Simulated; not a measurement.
# ZnS (Wurtzite-2H): levels at named points

Aim: the gap, band edges and levels at named points of ZnS (Wurtzite-2H).

Method: DFT PBEsol, scalar-relativistic, plane waves, PAW.

That is the level of the relaxation; later steps name their own.

1 further run of the same task is left out (set aside as unsound or not needed).

**What was measured.**

A printed reference work, monograph reports, for a bulk crystal of ZnS at 4 K: band gap 3.911 eV (direct).

The runs below are set against these values where they give the same quantity.

### 1 The structure to begin with

Symmetry: P6_3mc, No. 186, hexagonal system. Conventional cell: a = 3.782 Å, b = 3.782 Å, c = 6.209 Å, α = 90.00°, β = 90.00°, γ = 120.00°. Zn (site symmetry 3m) is surrounded by 4 S at 2.32 Å. Around S (site symmetry 3m) lie 4 Zn at 2.32 Å.

Coordinates:

```cif
data_structure
_symmetry_space_group_name_H-M 'P6_3mc'
_symmetry_Int_Tables_number 186
_cell_length_a 3.7816
_cell_length_b 3.7816
_cell_length_c 6.2090
_cell_angle_alpha 90.000
_cell_angle_beta 90.000
_cell_angle_gamma 120.000
_cell_volume 76.89
loop_
_atom_site_label
_atom_site_type_symbol
_atom_site_symmetry_multiplicity
_atom_site_Wyckoff_symbol
_atom_site_fract_x
_atom_site_fract_y
_atom_site_fract_z
_atom_site_occupancy
Zn1 Zn 2 b 0.33333 0.66667 0.00544 1
S1 S 2 b 0.33333 0.66667 0.37956 1
```

It is the result of an earlier relaxation at this level (volume 19.22 Å³/atom; gap on the mesh: 2.15 eV).

### 2 Band edges over the whole zone

input.yaml

```yaml
crystal:
  lattice:
    - [3.7815892047, 0.0, 0.0]
    - [-1.8907946024, 3.274952318, 0.0]
    - [0.0, 0.0, 6.2089530274]
  atoms:
    - { symbol: Zn, position: [0.3333333333, 0.6666666667, 0.0054427925] }
    - { symbol: Zn, position: [0.6666666667, 0.3333333333, 0.5054427925] }
    - { symbol: S, position: [0.3333333333, 0.6666666667, 0.3795572075] }
    - { symbol: S, position: [0.6666666667, 0.3333333333, 0.8795572075] }
basis:
  ecutwfc: 420
kpoints:
  mp_grid: { grid: [9, 9, 6] }
  band_path: { path: [VBM, CBM], npoints: 2 }
hamiltonian:
  xc: pbesol
scf:
  occupations: { method: gaussian, width: 0.02 }
output:
  forces: true
  stress: true
  eigenvalues: true
```

The run is started by

```
$ dft run input.yaml --threads 2 --pin off --max-ram 5120MiB --backend cpu --events-out ev --progress --plain --runs-dir out
```

The log of the run:

```text
Warning: RAYON_NUM_THREADS=2 ignored (pool sized by the plan → 2); use --threads N
Engine: dft, x86_64-unknown-linux-gnu
Pseudopotentials: kind: paw
Pseudopotential: Zn, paw, valence charge 12, recommended cutoff 420 eV (normal), Zn.paw
Pseudopotential: S, paw, valence charge 6, recommended cutoff 420 eV (normal), S.paw
Functional definition: PBEsol
  exchange = pbesol_x
  correlation = pbesol_c
Crystal: 4 atoms, lattice volume = 76.895 Å³
Basis set: ecut = 420 eV, 1521 PW (Γ), exchange–correlation on 54×54×90 points (8 copies of the dense FFT grid, shifted against one another)
Bands: 22, of which v1, the nominal top of the filled ones, is band 18 counted from 1 (17 counted from 0)
Symmetry: 12 space group operations
Space group: P63mc (ITA 186), of the structure as read, at distance tolerance 4.3e-5 Å
k-points: 48 of 486 (time reversal used)
Non-local potential: Zn, projectors of the file, l = 0: 2, l = 1: 2, l = 2: 3, l = 3: 1
Non-local potential: S, projectors of the file, l = 0: 2, l = 1: 2, l = 2: 2
PAW form: soft (Blöchl's): semilocal exchange-correlation on the pseudo side does not see the compensation charge
PAW frozen core: Zn, regenerated for the run's functional, and the local potential with it (the file was generated under x = pbe(κ = 0.804, μ = 0.2195149727645171), c = pbe(β = 0.06672455060314922))
PAW frozen core: S, regenerated for the run's functional, and the local potential with it (the file was generated under x = pbe(κ = 0.804, μ = 0.2195149727645171), c = pbe(β = 0.06672455060314922))
PAW one-centre angular grid: Zn, 590 points (default); XC on 64 Gauss nodes
PAW one-centre angular grid: S, 110 points (default); XC on 64 Gauss nodes
Initial density: superposition of atomic densities (neutral atoms: chi_scale 0, normalization atom), corrected by the library's trained network
Initial wavefunctions: pseudopotential atomic-orbital guess
Functional: x = pbesol(κ = 0.804, μ = 0.12345679012345678), c = pbesol(β = 0.046)
SCF iter   1: F=—  HF=-8334.878473 eV  |F-HF|=—  |Δ(HF+E_count)|=         —  Δρ=5.42e-3  dr2=2.56e-2  ethr=1.77e-3  ⟨swp⟩=6.1  Hψ=5183  notcnv=0
preconditioner: auto → Resta (q_TF=auto, 2.404 Å⁻¹)  ε∞=6.7  [insulator: Δε(μ)=2.104 eV  Ē_g=10.645 eV  σ=0.020 eV  W_gap=1.00  n_scr=22 (ndim 8)  ℏωp=25.4 eV  f_vac=0.035  D(μ)=0.00/eV (n_scr^D=0)  ε∞_Penn≈6.7]
SCF iter   2: F=—  HF=-8334.872044 eV  |F-HF|=—  |Δ(HF+E_count)|=   6.43e-3  Δρ=2.03e-3  dr2=5.38e-3  ethr=7.12e-5  ⟨swp⟩=2.7  Hψ=2396  notcnv=0
SCF iter   3: F=—  HF=-8334.871052 eV  |F-HF|=—  |Δ(HF+E_count)|=   9.92e-4  Δρ=1.53e-3  dr2=1.21e-3  ethr=1.50e-5  ⟨swp⟩=2.0  Hψ=2043  notcnv=0
SCF iter   4: F=—  HF=-8334.870576 eV  |F-HF|=—  |Δ(HF+E_count)|=   4.76e-4  Δρ=3.86e-4  dr2=1.13e-4  ethr=3.35e-6  ⟨swp⟩=2.0  Hψ=1887  notcnv=0
SCF iter   5: F=—  HF=-8334.870628 eV  |F-HF|=—  |Δ(HF+E_count)|=   5.18e-5  Δρ=8.28e-5  dr2=8.32e-6  ethr=3.15e-7  ⟨swp⟩=3.0  Hψ=2028  notcnv=0
SCF iter   6: F=—  HF=-8334.870604 eV  |F-HF|=—  |Δ(HF+E_count)|=   2.39e-5  Δρ=3.97e-5  dr2=9.94e-7  ethr=2.31e-8  ⟨swp⟩=2.0  Hψ=1920  notcnv=0
SCF iter   7: F=-8334.870605 eV  HF=-8334.870605 eV  |F-HF|=6.01e-8  |Δ(HF+E_count)|=   9.66e-7  Δρ=6.84e-6  dr2=4.40e-8  ethr=2.78e-10  ⟨swp⟩=3.1  Hψ=4670  notcnv=0
SCF 1 converged in 7 iterations: F = -8334.870605 eV  dr2 = 4.40e-8
NSCF: frozen V_eff on 28 k-points
NSCF: frozen V_eff on 28 k-points
NSCF: frozen V_eff on 17 k-points
NSCF: frozen V_eff on 3 k-points
NSCF: frozen V_eff on 3 k-points
NSCF: frozen V_eff on 3 k-points
NSCF: frozen V_eff on 3 k-points
NSCF: frozen V_eff on 3 k-points
NSCF: frozen V_eff on 3 k-points
SCF converged after 7 iterations
Free energy (F): -8334.870605 eV
Harris-Foulkes:  -8334.870605 eV  (|F-HF|=6.01e-8)
Internal energy: -8334.870605 eV  (E = F + TS)
E sigma→0 (E₀):  -8334.870605 eV
Fermi energy:    7.125735 eV
--- Per-component energies (eV) ---
  E_band       = 14.395229
  E_kinetic    = 477.332807
  E_local      = -4055.567497  (includes V_loc(G=0)·N_el)
  E_nonlocal   = 1287.795937
  E_hartree    = 1693.749821
  E_xc         = -464.261323
  E_vxc        = -280.675249  (∫ρ·V_xc dr)
  E_paw        = -4750.127326  (= ΣΔE_a)
  E_vpaw       = -801.998103  (= ΣTr[D̂ρ^β])
  E_aug_tail   = -0.000740  (compensation charges beyond the density's cutoff)
  E_ewald      = -2525.510892
  E_core_change = 1.718608  (= ΣΔE_core)
  E_smearing   = -0.000000  (= −TS)
  E_closure    = -0.000000  (closes the sum)
  Σ components = -8334.870605   (vs F -8334.870605, Δ=0.00e0)
--- Forces (eV/Å), atoms counted from 1 ---
  atom   1  Zn    -0.00000000    -0.00000000     0.00023918
  atom   2  Zn     0.00000000     0.00000000     0.00023918
  atom   3  S      0.00000000    -0.00000000    -0.00022938
  atom   4  S      0.00000000     0.00000000    -0.00022938
  max |Σ_I F_I| component: 1.96e-5 eV/Å
--- Stress (GPa, compression-positive) ---
        0.016711       0.000000      -0.000000
        0.000000       0.016711       0.000000
       -0.000000       0.000000      -0.018496
  P = ⅓ Tr σ = 0.0050 GPa (0.050 kbar)
--- Band table (eV; the first three rows and the last of 48) ---
  k-point 0: bands = ["-7.3191", "-6.3225", "-0.4425", "-0.4259", "-0.4259", "-0.3401", "-0.3401", "0.0414", "0.0414", "0.1247", "0.1247", "0.2669", "0.4983", "5.1121", "5.1121", "5.9577", "6.0486", "6.0486", "8.2028", "9.0706", "12.2224", "12.2224"]
  k-point 1: bands = ["-7.2625", "-6.4024", "-0.4482", "-0.4222", "-0.4222", "-0.3480", "-0.3480", "-0.0841", "0.0486", "0.0486", "0.1209", "0.1209", "1.0878", "5.1696", "5.1696", "5.3548", "5.9797", "5.9797", "8.7265", "9.1408", "12.2618", "12.2618"]
  k-point 2: bands = ["-7.1021", "-6.6089", "-0.4547", "-0.4105", "-0.4105", "-0.3679", "-0.3679", "-0.3278", "0.0671", "0.0671", "0.1089", "0.1089", "1.9983", "4.2428", "5.3299", "5.3299", "5.7965", "5.7965", "9.3341", "9.4263", "12.1680", "12.4052"]
  k-point 47: bands = ["-6.0559", "-6.0559", "-0.3095", "-0.3095", "-0.2644", "-0.2644", "-0.0400", "-0.0400", "0.0411", "0.0411", "0.4377", "0.4377", "1.1436", "1.1436", "2.8455", "2.8455", "4.6246", "4.6246", "10.4478", "10.4478", "12.2072", "12.2072"]
```

Wall time 7.8 s (2 threads of Intel Xeon at 2.70GHz, shared host); peak memory 0.38 GiB.

### 3 Levels with PBEsol on the hybrid's mesh

input.yaml, as its differences from that of step 2:

```diff
@@ -13,4 +13,12 @@
 kpoints:
-  mp_grid: { grid: [9, 9, 6] }
-  band_path: { path: [VBM, CBM], npoints: 2 }
+  mp_grid: { grid: [6, 6, 4] }
+  band_path:
+    path:
+      - [0.0, 0.0, 0.0]
+      - [0.5, 0.0, 0.0]
+      - [0.3333333333, 0.3333333333, 0.0]
+      - [0.0, 0.0, 0.5]
+      - [0.5, 0.0, 0.5]
+      - [0.3333333333, 0.3333333333, 0.5]
+    npoints: 1
 hamiltonian:
@@ -19,2 +27,3 @@
   occupations: { method: gaussian, width: 0.02 }
+  n_extra_bands: 5
 output:
```

The run is started by

```
$ dft run input.yaml --threads 2 --pin off --max-ram 5120MiB --backend cpu --events-out ev --progress --plain --runs-dir out
```

The log of the run:

```text
Warning: RAYON_NUM_THREADS=2 ignored (pool sized by the plan → 2); use --threads N
scf.n_extra_bands = 5 over 18 filled bands (N_el = 36.0): the run solves 23 bands
Engine: dft, x86_64-unknown-linux-gnu
Pseudopotentials: kind: paw
Pseudopotential: Zn, paw, valence charge 12, recommended cutoff 420 eV (normal), Zn.paw
Pseudopotential: S, paw, valence charge 6, recommended cutoff 420 eV (normal), S.paw
Functional definition: PBEsol
  exchange = pbesol_x
  correlation = pbesol_c
Crystal: 4 atoms, lattice volume = 76.895 Å³
Basis set: ecut = 420 eV, 1521 PW (Γ), exchange–correlation on 54×54×90 points (8 copies of the dense FFT grid, shifted against one another)
Bands: 23, of which v1, the nominal top of the filled ones, is band 18 counted from 1 (17 counted from 0)
Symmetry: 12 space group operations
Space group: P63mc (ITA 186), of the structure as read, at distance tolerance 4.3e-5 Å
k-points: 21 of 144 (time reversal used)
Non-local potential: Zn, projectors of the file, l = 0: 2, l = 1: 2, l = 2: 3, l = 3: 1
Non-local potential: S, projectors of the file, l = 0: 2, l = 1: 2, l = 2: 2
PAW form: soft (Blöchl's): semilocal exchange-correlation on the pseudo side does not see the compensation charge
PAW frozen core: Zn, regenerated for the run's functional, and the local potential with it (the file was generated under x = pbe(κ = 0.804, μ = 0.2195149727645171), c = pbe(β = 0.06672455060314922))
PAW frozen core: S, regenerated for the run's functional, and the local potential with it (the file was generated under x = pbe(κ = 0.804, μ = 0.2195149727645171), c = pbe(β = 0.06672455060314922))
PAW one-centre angular grid: Zn, 590 points (default); XC on 64 Gauss nodes
PAW one-centre angular grid: S, 110 points (default); XC on 64 Gauss nodes
Initial density: superposition of atomic densities (neutral atoms: chi_scale 0, normalization atom), corrected by the library's trained network
Initial wavefunctions: pseudopotential atomic-orbital guess
Functional: x = pbesol(κ = 0.804, μ = 0.12345679012345678), c = pbesol(β = 0.046)
SCF iter   1: F=—  HF=-8334.874622 eV  |F-HF|=—  |Δ(HF+E_count)|=         —  Δρ=5.33e-3  dr2=2.46e-2  ethr=1.77e-3  ⟨swp⟩=6.5  Hψ=2446  notcnv=0
preconditioner: auto → Resta (q_TF=auto, 2.404 Å⁻¹)  ε∞=6.3  [insulator: Δε(μ)=2.104 eV  Ē_g=11.064 eV  σ=0.020 eV  W_gap=1.00  n_scr=22 (ndim 8)  ℏωp=25.4 eV  f_vac=0.035  D(μ)=0.00/eV (n_scr^D=0)  ε∞_Penn≈6.3]
SCF iter   2: F=—  HF=-8334.868316 eV  |F-HF|=—  |Δ(HF+E_count)|=   6.31e-3  Δρ=2.00e-3  dr2=5.21e-3  ethr=6.82e-5  ⟨swp⟩=2.5  Hψ=1049  notcnv=0  defer=21
SCF iter   3: F=—  HF=-8334.867361 eV  |F-HF|=—  |Δ(HF+E_count)|=   9.55e-4  Δρ=1.52e-3  dr2=1.18e-3  ethr=1.45e-5  ⟨swp⟩=2.0  Hψ=897  notcnv=0  defer=21
SCF iter   4: F=—  HF=-8334.866894 eV  |F-HF|=—  |Δ(HF+E_count)|=   4.66e-4  Δρ=3.78e-4  dr2=1.06e-4  ethr=3.27e-6  ⟨swp⟩=2.0  Hψ=837  notcnv=0  defer=21
SCF iter   5: F=—  HF=-8334.866944 eV  |F-HF|=—  |Δ(HF+E_count)|=   4.97e-5  Δρ=8.88e-5  dr2=9.83e-6  ethr=2.93e-7  ⟨swp⟩=2.9  Hψ=848  notcnv=0  defer=21
SCF iter   6: F=—  HF=-8334.866915 eV  |F-HF|=—  |Δ(HF+E_count)|=   2.90e-5  Δρ=4.14e-5  dr2=1.06e-6  ethr=2.73e-8  ⟨swp⟩=2.0  Hψ=840  notcnv=0  defer=21
SCF iter   7: F=-8334.866916 eV  HF=-8334.866916 eV  |F-HF|=6.15e-8  |Δ(HF+E_count)|=   1.01e-6  Δρ=6.80e-6  dr2=4.94e-8  ethr=2.78e-10  ⟨swp⟩=6.7  Hψ=2403  notcnv=0
SCF 1 converged in 7 iterations: F = -8334.866916 eV  dr2 = 4.94e-8
NSCF: frozen V_eff on 6 k-points
SCF converged after 7 iterations
Free energy (F): -8334.866916 eV
Harris-Foulkes:  -8334.866916 eV  (|F-HF|=6.15e-8)
Internal energy: -8334.866916 eV  (E = F + TS)
E sigma→0 (E₀):  -8334.866916 eV
Fermi energy:    7.126973 eV
--- Per-component energies (eV) ---
  E_band       = 14.423164
  E_kinetic    = 477.362616
  E_local      = -4055.615236  (includes V_loc(G=0)·N_el)
  E_nonlocal   = 1287.800716
  E_hartree    = 1693.783647
  E_xc         = -464.264887
  E_vxc        = -280.680296  (∫ρ·V_xc dr)
  E_paw        = -4750.140749  (= ΣΔE_a)
  E_vpaw       = -802.018757  (= ΣTr[D̂ρ^β])
  E_aug_tail   = -0.000740  (compensation charges beyond the density's cutoff)
  E_ewald      = -2525.510892
  E_core_change = 1.718608  (= ΣΔE_core)
  E_smearing   = -0.000000  (= −TS)
  E_closure    = -0.000000  (closes the sum)
  Σ components = -8334.866916   (vs F -8334.866916, Δ=0.00e0)
--- Forces (eV/Å), atoms counted from 1 ---
  atom   1  Zn    -0.00000000    -0.00000000     0.00157756
  atom   2  Zn     0.00000000     0.00000000     0.00157756
  atom   3  S     -0.00000000    -0.00000000    -0.00156863
  atom   4  S      0.00000000     0.00000000    -0.00156863
  max |Σ_I F_I| component: 1.79e-5 eV/Å
--- Stress (GPa, compression-positive) ---
        0.045721       0.000000      -0.000000
        0.000000       0.045721       0.000000
       -0.000000       0.000000      -0.036881
  P = ⅓ Tr σ = 0.0182 GPa (0.182 kbar)
--- Band table (eV; the first three rows and the last of 21) ---
  k-point 0: bands = ["-7.3176", "-6.3208", "-0.4422", "-0.4255", "-0.4255", "-0.3397", "-0.3397", "0.0416", "0.0416", "0.1248", "0.1248", "0.2671", "0.4991", "5.1135", "5.1135", "5.9590", "6.0501", "6.0501", "8.2037", "9.0711", "12.2229", "12.2229", "12.4666"]
  k-point 1: bands = ["-7.1925", "-6.4925", "-0.4526", "-0.4170", "-0.4170", "-0.3566", "-0.3566", "-0.2269", "0.0570", "0.0570", "0.1160", "0.1160", "1.5178", "4.8205", "5.2400", "5.2400", "5.9007", "5.9007", "9.1237", "9.2256", "12.1642", "12.3183", "12.3183"]
  k-point 2: bands = ["-6.8653", "-6.8653", "-0.4308", "-0.4308", "-0.3909", "-0.3909", "-0.3909", "-0.3909", "0.0897", "0.0897", "0.0897", "0.0897", "3.0796", "3.0796", "5.5590", "5.5590", "5.5590", "5.5590", "9.5488", "9.5488", "12.6821", "12.6821", "12.6821"]
  k-point 20: bands = ["-6.0542", "-6.0542", "-0.3093", "-0.3093", "-0.2642", "-0.2642", "-0.0398", "-0.0398", "0.0413", "0.0413", "0.4379", "0.4379", "1.1444", "1.1444", "2.8465", "2.8465", "4.6258", "4.6258", "10.4484", "10.4484", "12.2081", "12.2081", "13.3859"]
```

It took 3.5 s on 2 threads of Intel Xeon at 2.70GHz, shared host; peak memory 0.35 GiB.

Levels at named points, in eV from the top of the last band filled by count:

```csv
point,band 16,band 17,band 18,band 19,band 20,band 21
Γ,-0.09,0.00,0.00,2.15,3.02,6.17
M,-2.35,-1.79,-0.93,3.51,4.19,4.94
K,-2.44,-2.44,-2.20,4.02,5.93,5.93
A,-0.49,-0.49,-0.49,3.50,3.50,6.63
L,-1.72,-1.69,-1.69,3.40,3.40,5.08
H,-3.20,-1.42,-1.42,4.40,4.40,6.16
```

[end of part 1 of 2]
